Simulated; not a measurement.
Computed with DFT PBE, scalar-relativistic, plane waves, PAW. All cells share a 420 eV cutoff and Γ-centred k meshes spaced about 0.3 Å⁻¹ or finer (0.25 for metals, 2π included). No spin polarisation.

Temperature and zero-point effects are left out.

Two forms of AlGeSbH2 were relaxed alike.

1.

```cif
data_structure
_symmetry_space_group_name_H-M 'C2/m'
_symmetry_Int_Tables_number 12
_cell_length_a 14.7898
_cell_length_b 3.4635
_cell_length_c 8.9547
_cell_angle_alpha 90.000
_cell_angle_beta 116.989
_cell_angle_gamma 90.000
_cell_volume 408.75
loop_
_atom_site_label
_atom_site_type_symbol
_atom_site_symmetry_multiplicity
_atom_site_Wyckoff_symbol
_atom_site_fract_x
_atom_site_fract_y
_atom_site_fract_z
_atom_site_occupancy
Al1 Al 4 i 0.96332 0.00000 0.83596 1
Ge1 Ge 4 i 0.82544 0.00000 0.53161 1
Sb1 Sb 4 i 0.90042 0.50000 0.36352 1
H1 H 4 i 0.41680 0.50000 0.98392 1
H2 H 4 i 0.02474 0.50000 0.15686 1
```

2.

```cif
data_structure
_symmetry_space_group_name_H-M 'Cmcm'
_symmetry_Int_Tables_number 63
_cell_length_a 4.5851
_cell_length_b 13.8178
_cell_length_c 5.6712
_cell_angle_alpha 90.000
_cell_angle_beta 90.000
_cell_angle_gamma 90.000
_cell_volume 359.30
loop_
_atom_site_label
_atom_site_type_symbol
_atom_site_symmetry_multiplicity
_atom_site_Wyckoff_symbol
_atom_site_fract_x
_atom_site_fract_y
_atom_site_fract_z
_atom_site_occupancy
Al1 Al 4 c 0.50000 0.99732 0.25000 1
Ge1 Ge 4 c 0.50000 0.80886 0.25000 1
Sb1 Sb 4 c 0.00000 0.70100 0.25000 1
H1 H 8 e 0.25419 0.00000 0.00000 1
```

Question: Which form is favoured at zero pressure, and by what margin per atom?

Answer: Cell 2 is lower, by 34 meV/atom. Cell 1 has space group C2/m (No. 12), 20.4 Å³/atom and no gap on its mesh; cell 2 has space group Cmcm (No. 63), 18.0 Å³/atom and no gap. The shortest distance is 1.74 Å (Al–H) in cell 1 and 1.81 Å (Al–H) in cell 2. Cell 1 holds Sb–Sb pairs (shortest 2.85 Å); in cell 2 the shortest Sb–Sb distance is 3.89 Å. The denser one is the lower, and pressure would at first widen the difference. In cell 1, around Al lie 4 H at 1.74–1.77 Å and 1 Ge at 2.56 Å; Ge has 1 Al at 2.56 Å, 2 Ge at 2.67 Å and 2 Sb at 2.83 Å; around Sb lie 2 Ge at 2.83 Å, 1 Sb at 2.85 Å and 1 H at 3.15 Å; around H on its first site lie 2 Al at 1.75–1.77 Å; 1 more site not described. In cell 2, Al has 4 H at 1.81 Å, 1 Ge at 2.60 Å and 1 Sb at 2.81 Å; around Ge lie 1 Al at 2.60 Å, 4 Sb at 2.73–2.84 Å and 4 H at 3.20 Å; Sb has 4 Ge at 2.73–2.84 Å, 1 Al at 2.81 Å and 4 H at 3.32 Å; H is surrounded by 2 Al at 1.81 Å, 2 H at 2.25–2.33 Å, 2 H at 2.84 Å, 2 Ge at 3.20 Å and 2 Sb at 3.32 Å. Both come from trial cells of a structure search.

Spin–orbit coupling, which can matter for Sb, is left out. With hydrogen, zero-point motion can shift such differences by 10 meV/atom or more. With atoms moved at random, cell 2 came back. Cell 1 had no clear such test and can be a saddle point.

Wall times, where recorded: PBE cell relaxation (2 runs, 10 atoms), 2.8 to 10 min each on one thread; PBE phonon run, 29 min on 3 threads. They ran on Arm Neoverse V1. Launch command of the longest: `dft run input.yaml --threads 3 --pin off --max-ram 7680MiB --backend cpu --events-out ev --progress --plain --runs-dir out`. The times give a sense of scale, and aren't a controlled comparison. The hosts were shared, and the program was a development build.
